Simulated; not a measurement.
Piezoelectric tensor of MoWS4

All numbers below come from DFT PBE, scalar-relativistic, plane waves, PAW. Settings: 420 eV plane-wave cutoff, Γ-centred 12×12×2 mesh, fixed occupations. No spin polarisation.

Relaxed structure:
```
Mo W S
1.0
     3.18640    0.00000    0.00000
    -1.59320    2.75950    0.00000
     0.00000    0.00000   14.84635
Mo W S
1 1 4
Direct
  0.66667 0.33333 0.00000
  0.33333 0.66667 0.50000
  0.66667 0.33333 0.39415
  0.33333 0.66667 0.10522
  0.66667 0.33333 0.60585
  0.33333 0.66667 0.89478
```

It was reached by relaxing an invented guess, and it needn't be the stable form of this composition. Spin–orbit coupling is left out, which matters for heavy elements. No dispersion correction is applied, so modes and constants that involve weak contacts between layers, chains or molecules come out too soft.

(1) Give the relaxed-ion proper piezoelectric stress tensor e_iJ (C/m², Voigt columns xx yy zz yz xz xy).

(2) With the elastic constants (GPa, Voigt order)
```
186.3  43.1   0.6   0.0   0.0   0.0
 43.1 186.3   0.6   0.0   0.0   0.0
  0.6   0.6   1.6   0.0   0.0   0.0
  0.0   0.0   0.0   0.3   0.0   0.0
  0.0   0.0   0.0   0.0   0.3   0.0
  0.0   0.0   0.0   0.0   0.0  71.6
```
find the strain coefficients d = e·C⁻¹ (pC/N).

## Answers

(1)
```
x    0.000  0.000  0.000  0.000  0.000 -0.074
y   -0.074  0.074  0.000  0.000  0.000  0.000
z    0.000  0.000  0.000  0.000  0.000  0.000
```
Signs follow the orientation of the cell as given.

(2)
```
x    0.00  0.00  0.00  0.00  0.00 -1.04
y   -0.52  0.52  0.00  0.00  0.00  0.00
z    0.00  0.00  0.00  0.00  0.00  0.00
```

Cost: the PBE elastic-constant run behind this (6 atoms in its input) took 9.9 min of wall time on one thread of Intel Xeon 6975P-C (Granite Rapids), with a peak memory of 0.77 GiB. Command: `dft run input.yaml --threads 1 --pin off --max-ram 2560MiB --backend cpu --events-out ev --progress --plain --runs-dir out`. The host was shared, and the program was a development build.
